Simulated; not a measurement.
Below is a relaxed structure of V3Se4. The cell was found from a structure generator's guess, not taken from experiment.

Theory: DFT PBE, scalar-relativistic, plane waves, PAW. Cutoff 420 eV, Γ-centred mesh, Gaussian smearing, collinear spin.

```
V Se
1.0
     0.00000    4.69548    4.69548
     4.69548    0.00000    4.69548
     4.69548    4.69548    0.00000
V Se
3 4
Direct
  0.00000 0.00000 0.00000
  0.25000 0.25000 0.25000
  0.50000 0.50000 0.50000
  0.41223 0.86259 0.86259
  0.86259 0.41223 0.86259
  0.86259 0.86259 0.41223
  0.86259 0.86259 0.86259
```

Formation energies are uncorrected and refer to the elements' standard structures at the same level.

Task: What space group does it have?

Result: F-43m (No. 216). Conventional cell: a = 9.391 Å. V on its first site has 4 Se at 2.24 Å and 4 V at 4.07 Å; around V on its second site lie 12 Se at 3.93 Å and 8 V at 4.07 Å; V on its third site has 12 Se at 3.86 Å and 4 V at 4.07 Å; Se has 1 V at 2.24 Å, 3 Se at 2.99 Å, 3 Se at 3.65 Å and 6 V at 3.86–3.93 Å.

Task: How far does it lie from the elements in energy?

Result: +0.93 eV/atom. A positive value: parting into the elements would lower its energy.

Task: Is it a metal?

Result: Yes, bands cross the Fermi level on the 8×8×8 mesh.

Task: Which magnetic moments does it keep?

Result: 1.11 μB per atom net, the space between the atoms included; by site: V 0.2, 3.7 (×2) μB.

The last run used collinear spin, an 8×8×8 mesh for its 7-atom cell and Gaussian smearing of 0.10 eV. No Hubbard U is applied to the 3d shell of V. The reference form of Se is held partly by dispersion forces, which this level lacks. Another magnetic order may lie lower. Symmetry constrained the relaxation, so the result can be a saddle point. Another cell of V3Se4 relaxed alike, in Im-3m, lies 1.08 eV/atom lower, so this cell isn't the stable form at this level.

Wall times with 7 atoms in the input, where recorded: PBE single point, 17 s; PBE cell relaxation (3 runs), 71 s to 2.7 min each. They ran on one thread of Intel Xeon 6975P-C (Granite Rapids). Launch command: `dft run input.yaml --threads 1 --pin off --max-ram 2560MiB --backend cpu --events-out ev --progress --plain --runs-dir out`. Each time covers all that its run computed. The hosts were shared, and the program was a development build.
